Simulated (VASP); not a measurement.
# InGaAs2 (Cm) in VASP: notebook, part 2 of 2

VASP 6.6.1.

## Step 3: Relaxation of cell and atoms, LDA

INCAR

```
SYSTEM = InGaAs2
PREC = Accurate
ENCUT = 300
EDIFF = 1E-6
ISMEAR = 0
SIGMA = 0.02
LREAL = .FALSE.
LASPH = .TRUE.
NELM = 80
ALGO = Normal
ISIF = 3
LWAVE = .FALSE.
LCHARG = .FALSE.
IBRION = 2
NSW = 60
EDIFFG = -0.01
KPAR = 4
```

KPOINTS

```
Automatic mesh
0
G
  3 3 2
  0 0 0
```

POSCAR

```
InGaAs2
1.0
   -2.9643263600     -5.9286527100     -2.9643263600
   -5.9286527100      2.9643263600      2.9643263600
    0.0000000000      5.9286527100     -5.9286527100
Ga In As
4 4 8
Direct
    0.6250000000      0.4375000000      0.6562500000
    0.1250000000      0.1875000000      0.7812500000
    0.6250000000      0.4375000000      0.1562500000
    0.1250000000      0.1875000000      0.2812500000
    0.6250000000      0.9375000000      0.9062500000
    0.6250000000      0.9375000000      0.4062500000
    0.1250000000      0.6875000000      0.5312500000
    0.1250000000      0.6875000000      0.0312500000
    0.5000000000      0.2500000000      0.8750000000
    0.5000000000      0.2500000000      0.3750000000
    0.0000000000      0.0000000000      0.5000000000
    0.0000000000      0.0000000000      0.0000000000
    0.5000000000      0.7500000000      0.6250000000
    0.0000000000      0.5000000000      0.7500000000
    0.5000000000      0.7500000000      0.1250000000
    0.0000000000      0.5000000000      0.2500000000
```

Potentials or basis: VASP PAW LDA potentials, release 64 (Ga_d, In_d, As).

Command:

```sh
$ cat potpaw_LDA.64/Ga_d/POTCAR potpaw_LDA.64/In_d/POTCAR potpaw_LDA.64/As/POTCAR > POTCAR
$ mpirun -np 8 vasp_std > vasp.out
```

Run time: 4.5 min. Hardware: 8 MPI ranks of Intel Xeon Platinum 8488C (Sapphire Rapids), shared host; peak memory 0.27 GiB.

The run converged, but some of its settings lie outside the range that counts as converged, so its numbers aren't taken as properties of the crystal.

Results:

| Quantity | Value |
| --- | --- |
| Free energy | -74.2319 eV |
| Relaxed volume | 24.64 Å³/atom |
| Relaxed cell | a = 7.120 Å, b = 7.121 Å, c = 8.254 Å, α = 89.97°, β = 106.87°, γ = 99.76° |
| Space group after relaxing (to 0.05 Å) | Cm (No. 8) |
| Energy gained by relaxing | 54.4 meV/atom |
| Ionic steps | 18 |
| Largest force after relaxing | 0.006 eV/Å |
| Band gap on the k mesh | 0.02 eV |

Caveat: the cutoff is under 1.25 times the usual one of these potentials, so pressure, stress and relaxed cells hold a basis-set (Pulay) error; spin-orbit coupling is left out, which moves the levels of the heavy elements.

## Step 4: Relaxation of cell and atoms, PBEsol

INCAR

```
ALGO = Normal ; EDIFF = 1E-6
EDIFFG = -0.005 ; ENCUT = 200
GGA = PS ; IBRION = 2
ISIF = 3 ; ISMEAR = 0
KPAR = 8 ; LASPH = T
LCHARG = F ; LREAL = F
LWAVE = F ; NELM = 60
NSW = 60 ; PREC = Accurate
SIGMA = 0.02
```

KPOINTS

```
k-points
0
Gamma
  5 5 4
```

POSCAR is that of step 3.

Potentials or basis: VASP PAW PBE potentials, release 64 (Ga_d, In_d, As).

Command:

```sh
$ cat potpaw_PBE.64/Ga_d/POTCAR potpaw_PBE.64/In_d/POTCAR potpaw_PBE.64/As/POTCAR > POTCAR
$ mpirun -np 8 vasp_std > vasp.out
```

OUTCAR:

```text
EDIFF = 1E-6
   EDIFFG = -0.005
   ENCUT = 200
   GGA = PS
   IBRION = 2
   ISIF = 3
   ISMEAR = 0
   LASPH = T
   LREAL = F
   NELM = 60
   NSW = 60
   PREC = Accurate

 ion  position               nearest neighbor table
   1  0.625  0.438  0.656-   9 2.57  10 2.57  13 2.57  14 2.57
   2  0.125  0.188  0.781-  12 2.57  11 2.57   9 2.57  14 2.57
   3  0.625  0.438  0.156-  10 2.57   9 2.57  15 2.57  16 2.57
   4  0.125  0.188  0.281-  11 2.57  12 2.57  10 2.57  16 2.57
   5  0.625  0.938  0.906-  15 2.57  13 2.57   9 2.57  12 2.57
   6  0.625  0.938  0.406-  13 2.57  15 2.57  10 2.57  11 2.57
[... 8 lines left out ...]
  15  0.500  0.750  0.125-   5 2.57   6 2.57   3 2.57   8 2.57
  16  0.000  0.500  0.250-   8 2.57   7 2.57   3 2.57   4 2.57

  LATTYP: Found a triclinic cell.
 ALAT       =     8.3843810691
 B/A-ratio  =     2.1794494727
[... 4482 lines left out ...]
  Total      125.7490656    124.7529468    124.7555579      0.0480506     -0.1785088      0.1201063
  in kB      775.5507094    769.4071994    769.4233029      0.2963494     -1.1009438      0.7407495
  external PRESSURE =     771.4604039 kB  Pullay stress =       0.0000000 kB
[... 81 lines left out ...]
  FREE ENERGIE OF THE ION-ELECTRON SYSTEM (eV)
  ---------------------------------------------------
  free  energy   TOTEN  =       -70.2688437468 eV

  energy  without entropy=      -70.2688437468  energy(sigma->0) =      -70.26884375

[... ionic steps 4 to 32 ...]

--------------------------------------- Ionic step       33  -------------------------------------------

 number of electron     144.0000013 magnetization

------------------------ aborting loop because EDIFF is reached ----------------------------------------
[... 95 lines left out ...]
--------------------------------------- Ionic step       35  -------------------------------------------

 number of electron     144.0000016 magnetization

 Free energy of the ion-electron system (eV)
  ---------------------------------------------------
  ext. energy  EPLUGINS =         0.00000000
  ---------------------------------------------------
  free energy    TOTEN  =       -71.15967054 eV

  energy without entropy =      -71.15967054  energy(sigma->0) =      -71.15967054

 E-fermi :   5.2939     XC(G=0):  -9.9574

 val. band max:        5.1943364919   @ k =   0.0000   0.0000   0.0000
 cond. band min:       5.7110250239   @ k =   0.0000   0.0000   0.0000
 fundamental gap:      0.5166885320
 Fermi energy:         5.2938758130
[... 772 lines left out ...]
     74       6.4603      0.00000
     75       6.9654      0.00000
     76       6.9
```

Wall time 16 min (8 MPI ranks of Intel Xeon Platinum 8559C (Emerald Rapids), shared host); peak memory 0.49 GiB.

The run converged, but a check on its numbers failed (symmetry, net force, bounds or a known fault of this set-up), so they aren't taken as properties of the crystal.

Caveat: the cutoff lies under the usual one of these potentials, so the numbers hold a large basis-set error; the PAW data sets were made with another functional, which shifts forces and pressure a little; spin-orbit coupling is left out, which moves the levels of the heavy elements; an odd mesh through Γ misses points on the zone boundary, where band edges often lie.
